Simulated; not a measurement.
# What DFT gives for CaGe2Pd

```
Pd Ca Ge
1.0
     5.49639    0.00000    0.00000
     1.64267   -3.93862    0.00000
     0.00000    0.00000   15.04950
Pd Ca Ge
2 2 4
Cartesian
  3.7514 -3.5650 2.6799
  3.3688 -0.5819 6.2819
  6.7195 -3.8174 3.0750
  0.4506 -0.0458 6.5760
  1.8272 -1.5346 4.3571
  4.8936 -2.3592 0.7601
  4.7977 -2.3712 4.9775
  2.0617 -1.5225 1.2610
```

Method: r2SCAN, collinear spin; PAW, plane waves to 500 eV, 4×5×1 (shifted by 0, 0.5, 0 steps) mesh, gaussian occupations (width 0.0274 eV), atoms fixed.

No atom carries over 0.3 μB, and the net moment is 0.20 μB a cell; the state need not be the lowest.

(1) What happens at the Fermi level?

(2) Is it stable against the elements?

(3) What do density and ELF say about some of the short contacts?

(4) Where is the largest force?

Origin: a slab in vacuum, so it need not be a known compound. Caveats: the exchange-correlation potential is rough where the density is thin; the k mesh is coarse if the cell is a metal; atoms or cell far from equilibrium; stress is the mean over slab and vacuum.

## Answers

(1) It is a metal, with about 3.8 states/eV a cell as the mean within 0.25 eV of the Fermi level, mostly Ge p (67 %).

(2) 0.01 eV an atom against the elements' usual phases (free molecules for gases, crystals otherwise, with no correction for O₂ or N₂), too near zero to call. Relaxing would lower it.

(3) Pd–Ge at 2.37 Å: least valence density 0.56 e/Å³ and ELF 0.45 there. Pd–Ca at 2.57 Å: least valence density 0.29 e/Å³ and ELF 0.11 there. Ca–Ge at 2.69 Å: least valence density 0.24 e/Å³ and ELF 0.20 there. Both are smooth PAW fields, read partly inside the augmentation spheres.

(4) The largest is on Ca3: 2.64 eV/Å, components (-1.71, -1.80, -0.87). It makes 131° with the line to a nearest neighbour, Pd1 at 2.57 Å.

The run behind this (8 atoms in its input) took 6.5 min of wall time on one thread (processor not recorded). The program was a development build.
